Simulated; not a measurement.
# Two states of EuAg$_{2}$Sn$_{2}$

```
Ag Sn Eu
1.0
    -0.00544    4.55142   -0.01149
     4.57405   -0.00544   -0.01053
     2.29712    2.28697   -5.57186
Ag Sn Eu
2 2 1
Cartesian
  2.2690 4.4574 -2.8033
  4.6423 2.2912 -2.7646
  2.3252 2.3741 -1.4275
  4.5892 4.5730 -4.3096
  0.1066 4.4305 -0.0311
```

Single point with r2SCAN, with U = 7.8 eV and J = 0.47 eV on Eu f (all-electron-ortho-atomic projectors). Cutoff 500 eV, PAW datasets, 4×4×3 (shifted by 0.5, 0.5, 0 steps) k mesh, fermi-dirac filling (width 0.1 eV).

State A: no moments (no spin polarisation). State B: Eu5 up (collinear spin).

Question: Compare the two self-consistent states.

Answer: State B is lower by 1528.9 meV an atom at zero smearing; in free energy at this smearing B lies -1530.6 meV an atom from A.

```json
{"state": "A", "free energy (meV/atom)": "1530.6", "largest moment in a small sphere (μB)": "0.00", "net moment (μB/cell)": "0.00", "gap on mesh (eV)": "metal", "pressure (GPa)": "3.5", "largest force (eV/Å)": "1.85"}
{"state": "B", "free energy (meV/atom)": "0.0", "largest moment in a small sphere (μB)": "6.98", "net moment (μB/cell)": "7.10", "gap on mesh (eV)": "metal", "pressure (GPa)": "8.0", "largest force (eV/Å)": "1.90"}
```

Origin: a cell with some sites substituted, so it need not be a known compound. Caveats: the k mesh is coarse if the cell is a metal; atoms or cell far from equilibrium; open f shell without moments.

Time and hardware: of two timed runs behind this (inputs of 5 atoms), the shorter needed 1.7 min of wall time and the longer 1.8 min, on one thread (processor not recorded). The program was a development build.
